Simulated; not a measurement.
A relaxed cell of ScGa₅N₆ is given with its symmetry left out. The cell was found from a structure generator's guess, not taken from experiment.

Method: DFT PBE, scalar-relativistic, plane waves, PAW. Cutoff 420 eV, Γ-centred mesh, Gaussian smearing, no spin polarisation.

```yaml
crystal:
  lattice:
    - [3.05914, 0.00000, 0.00000]
    - [-1.52957, 2.64929, 0.00000]
    - [0.00000, 0.00000, 14.85337]
  atoms:
    - { symbol: Sc, position: [0.00000, 0.00000, 0.00000] }
    - { symbol: Ga, position: [0.33333, 0.66667, 0.83096] }
    - { symbol: Ga, position: [0.66667, 0.33333, 0.66523] }
    - { symbol: Ga, position: [0.00000, 0.00000, 0.50000] }
    - { symbol: Ga, position: [0.33333, 0.66667, 0.33477] }
    - { symbol: Ga, position: [0.66667, 0.33333, 0.16904] }
    - { symbol: N, position: [0.66667, 0.33333, 0.91197] }
    - { symbol: N, position: [0.00000, 0.00000, 0.74810] }
    - { symbol: N, position: [0.33333, 0.66667, 0.58264] }
    - { symbol: N, position: [0.66667, 0.33333, 0.41736] }
    - { symbol: N, position: [0.00000, 0.00000, 0.25190] }
    - { symbol: N, position: [0.33333, 0.66667, 0.08803] }
```

The zero of energy is the elements' standard structures at the same level (N₂ as a molecule); no fitted shifts are applied.

Task: What space group does it have?

Result: P-3m1 (No. 164), with Sc and Ga ordered on rock salt sites. Conventional cell: a = 3.059 Å, c = 14.853 Å. Sc is surrounded by 6 N at 2.20 Å, 6 Sc at 3.06 Å and 6 Ga at 3.07 Å; Ga on a site of symmetry 3m is surrounded by 6 N at 2.14–2.15 Å, 9 Ga at 3.03–3.06 Å and 3 Sc at 3.07 Å; around Ga on a second site of symmetry 3m lie 6 N at 2.15 Å; N on its first site is surrounded by 3 Ga at 2.14 Å and 3 Sc at 2.20 Å; 3 more sites not described.

Task: How far does it lie from the elements in energy?

Result: −0.271 eV/atom. It lies below the elements, which doesn't yet make it stable against other compounds or structures.

Task: Is it a metal?

Result: No, the gap on the 12×12×2 mesh is 0.79 eV.

The last run used a 12×12×2 mesh (in the run's order of axes) for its 12-atom cell and Gaussian smearing of 0.02 eV. Kohn–Sham gaps at this level usually fall short of measured ones. Symmetry constrained the relaxation, so the result can be a saddle point.

Wall-clock times with 12 atoms in the input, where recorded: PBE single point (2 runs), 12 to 42 s each; PBE cell relaxation (3 runs), 31 s to 3 min each. They ran on one thread of Intel Xeon at 2.5 GHz (Skylake/Cascade Lake). Launch command: `dft run input.yaml --threads 1 --pin off --max-ram 2560MiB --backend cpu --events-out ev --progress --plain --runs-dir out`. The times give a sense of scale, and aren't a controlled comparison. The hosts were shared, and the program was a development build.
